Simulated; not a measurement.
Input

```yaml
crystal:
  lattice:
    - [0.0, 2.6978715319, 2.6978715319]
    - [2.6978715319, 0.0, 2.6978715319]
    - [2.6978715319, 2.6978715319, 0.0]
  atoms:
    - { symbol: Na, position: [0.0, 0.0, 0.0] }
hamiltonian:
  xc: pbesol
  pseudopotentials:
    kind: paw
    paw:
      Na: "pseudopotentials/Na.paw"
basis:
  ecutwfc: 420
  fft_grid_basis: typed
kpoints:
  mp_grid: { grid: [12, 12, 12], shift: [0, 0, 0] }
magnetization:
  spin_polarized: false
scf:
  occupations: { method: fermi_dirac, width: 0.1 }
  lower_state_search: "off"
output:
  stress: true
  write_density: true
  write_potential: true
  elf: true
  volumetric_format: npy
```

Terminal output

```
Warning: the record states the generating functional pbe (its physics header spells it `PBE`), which answers neither for hamiltonian.xc's functional nor for the pbesol family's — results may be inconsistent (PPs are generated against a specific XC)
Engine: dft, aarch64-unknown-linux-gnu
Pseudopotentials: kind: paw
Pseudopotential: Na, paw, valence charge 9, recommended cutoff 420 eV (normal) 
Functional definition: PBEsol
  exchange = pbesol_x
  correlation = pbesol_c
Crystal: 1 atoms, lattice volume = 39.273 Å³
Basis set: ecut = 420 eV, 749 PW (Γ)
Bands: 9, of which v1, the nominal top of the filled ones, is band 5 counted from 1 (4 counted from 0)
Symmetry: 48 space group operations
Space group: Fm-3m (ITA 225), of the structure as read, at distance tolerance 3.4e-5 Å
k-points: 72 of 1728
Non-local potential: Na, projectors of the file, l = 0: 3, l = 1: 2, l = 2: 1
PAW form: soft (Blöchl's): semilocal exchange-correlation on the pseudo side does not see the compensation charge
PAW frozen core: Na, regenerated for the run's functional, and the local potential with it (the file was generated under x = pbe(κ = 0.804, μ = 0.2195149727645171), c = pbe(β = 0.06672455060314922))
PAW one-centre angular grid: Na, 110 points (default); XC on 64 Gauss nodes
Initial density: superposition of atomic densities (neutral atoms: chi_scale 0, normalization atom), corrected by the library's trained network
Initial wavefunctions: pseudopotential atomic-orbital guess
Functional: x = pbesol(κ = 0.804, μ = 0.12345679012345678), c = pbesol(β = 0.046)
SCF iter   1: F=—  HF=-1475.874260 eV  |F-HF|=—  |Δ(HF+E_count)|=         —  Δρ=1.56e-3  dr2=4.44e-4  ethr=1.77e-3  ⟨swp⟩=5.0  Hψ=4125  notcnv=0
SCF iter   2: F=—  HF=-1475.873763 eV  |F-HF|=—  |Δ(HF+E_count)|=   4.97e-4  Δρ=5.47e-4  dr2=7.99e-5  ethr=4.94e-6  ⟨swp⟩=2.2  Hψ=1498  notcnv=0
SCF iter   3: F=—  HF=-1475.873755 eV  |F-HF|=—  |Δ(HF+E_count)|=   8.28e-6  Δρ=1.22e-4  dr2=4.35e-6  ethr=8.87e-7  ⟨swp⟩=2.2  Hψ=957  notcnv=0
SCF iter   4: F=—  HF=-1475.873756 eV  |F-HF|=—  |Δ(HF+E_count)|=   1.19e-6  Δρ=8.79e-5  dr2=1.03e-6  ethr=4.84e-8  ⟨swp⟩=2.0  Hψ=935  notcnv=0
SCF iter   5: F=—  HF=-1475.873755 eV  |F-HF|=—  |Δ(HF+E_count)|=   8.86e-7  Δρ=2.99e-5  dr2=1.20e-7  ethr=1.15e-8  ⟨swp⟩=2.0  Hψ=877  notcnv=0
SCF iter   6: F=-1475.873755 eV  HF=-1475.873755 eV  |F-HF|=4.33e-9  |Δ(HF+E_count)|=   1.12e-7  Δρ=4.30e-6  dr2=2.52e-9  ethr=1.11e-9  ⟨swp⟩=7.3  Hψ=3255  notcnv=0
SCF 1 converged in 6 iterations: F = -1475.873755 eV  dr2 = 2.52e-9
SCF converged after 6 iterations
Free energy (F): -1475.873755 eV
Harris-Foulkes:  -1475.873755 eV  (|F-HF|=4.33e-9)
Internal energy: -1475.858418 eV  (E = F + TS)
E sigma→0 (E₀):  -1475.866087 eV
Entropy (-TS):   -0.015337 eV (-15.337 meV/atom)
Fermi energy:    1.457288 eV
--- Per-component energies (eV) ---
  E_band       = -242.529534
  E_kinetic    = 120.039422
  E_local      = -1459.674749  (includes V_loc(G=0)·N_el)
  E_nonlocal   = 115.820607
  E_hartree    = 534.447585
  E_xc         = -37.543925
  E_vxc        = -48.521950  (∫ρ·V_xc dr)
  E_paw        = -253.458470  (= ΣΔE_a)
  E_vpaw       = -39.089623  (= ΣTr[D̂ρ^β])
  E_aug_tail   = -0.000021  (compensation charges beyond the density's cutoff)
  E_ewald      = -495.543561
  E_core_change = 0.054694  (= ΣΔE_core)
  E_smearing   = -0.015337  (= −TS)
  E_closure    = -0.000000  (closes the sum)
  Σ components = -1475.873755   (vs F -1475.873755, Δ=0.00e0)
--- Stress (GPa, compression-positive) ---
       -0.515218       0.000000      -0.000000
        0.000000      -0.515218       0.000000
        0.000000      -0.000000      -0.515218
  P = ⅓ Tr σ = -0.5152 GPa (-5.152 kbar)
--- Band table (eV; the first three rows and the last of 72) ---
  k-point 0: bands = ["-51.2859", "-23.3551", "-23.3551", "-23.3551", "-1.6746", "12.2132", "12.2132", "12.2132", "13.2718"]
  k-point 1: bands = ["-51.2858", "-23.3570", "-23.3553", "-23.3553", "-1.5638", "10.6432", "11.9771", "11.9771", "13.2564"]
  k-point 2: bands = ["-51.2855", "-23.3623", "-23.3561", "-23.3561", "-1.2328", "8.6687", "11.6149", "11.6149", "12.8607"]
  k-point 71: bands = ["-51.2841", "-23.3739", "-23.3739", "-23.3659", "4.3510", "4.3510", "4.4889", "5.8818", "14.0234"]
```

Time and hardware: the PBEsol equation of state behind this took 0.83 s of wall time on 2 threads of Arm Neoverse V2. The host was shared, and the program was a development build.
